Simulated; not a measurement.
# NaCoO2: the cost of one run

Computed with an electronic-structure code (DFT PBE+U (U_eff = 3.3 eV on Co 3d), scalar-relativistic, plane waves, PAW, unless a step's input says otherwise).

## 1. The structure to begin with

Symmetry: R-3m, No. 166, trigonal system. The conventional cell has a = 2.919 Å, b = 2.919 Å, c = 15.715 Å, α = 90.00°, β = 90.00°, γ = 120.00°. Around Na (site symmetry -3m) lie 6 O at 2.34 Å. Around Co (site symmetry -3m) lie 6 O at 1.96 Å. O (site symmetry 3m) has 3 Co at 1.96 Å and 3 Na at 2.34 Å as nearest neighbours.

Structure file:

```
Na Co O
1.0
     1.45968    0.84275    5.23846
    -1.45968    0.84275    5.23846
     0.00000   -1.68550    5.23846
Na Co O
1 1 2
Direct
  0.00000 0.00000 0.00000
  0.50000 0.50000 0.50000
  0.22992 0.22992 0.22992
  0.77008 0.77008 0.77008
```

This cell comes from an earlier session at PBE+U (U_eff = 3.3 eV on Co 3d): 9.666 Å³/atom at 0.00 GPa, on a 8×8×8 mesh.

## 2. Coarse mesh, to find the state of the open shells

Contents of input.yaml:

```yaml
crystal:
  lattice:
    - [1.4596849371, -0.8427494914, 10.4769289002]
    - [0.0, 1.6854989827, 10.4769289002]
    - [-1.4596849371, -0.8427494914, 10.4769289002]
  atoms:
    - { symbol: Na, position: [0.0, 0.0, 0.0] }
    - { symbol: Co, position: [0.25, 0.25, 0.25], spin: 4.0 }
    - { symbol: O, position: [0.1149605812, 0.1149605812, 0.1149605812] }
    - { symbol: O, position: [0.3850394188, 0.3850394188, 0.3850394188] }
    - { symbol: Na, position: [0.5, 0.5, 0.5] }
    - { symbol: Co, position: [0.75, 0.75, 0.75], spin: -4.0 }
    - { symbol: O, position: [0.6149605812, 0.6149605812, 0.6149605812] }
    - { symbol: O, position: [0.8850394188, 0.8850394188, 0.8850394188] }
basis:
  ecutwfc: 420
  ecutrho_ratio: 4
kpoints:
  mp_grid: { grid: [5, 5, 5] }
hamiltonian:
  xc: pbe
  hubbard: { sites: [{ species: Co, l: d, u_eff: 3.3 }] }
scf:
  occupations: { method: gaussian, width: 0.05 }
output:
  forces: true
  stress: true
  eigenvalues: true
  populations: true
  hubbard: { sites: [{ species: Co, l: d }] }
magnetization:
  spin_polarized: true
```

Run with:

```sh
> dft run input.yaml --threads 2 --pin off --max-ram 5120MiB --backend cpu --events-out ev --progress --plain --runs-dir out
```

What time and memory should one allow on 2 threads of Intel Xeon Platinum 8259CL at 2.50GHz (Skylake/Cascade Lake), shared host?

About 99 s, with a peak of 1.2 GiB.
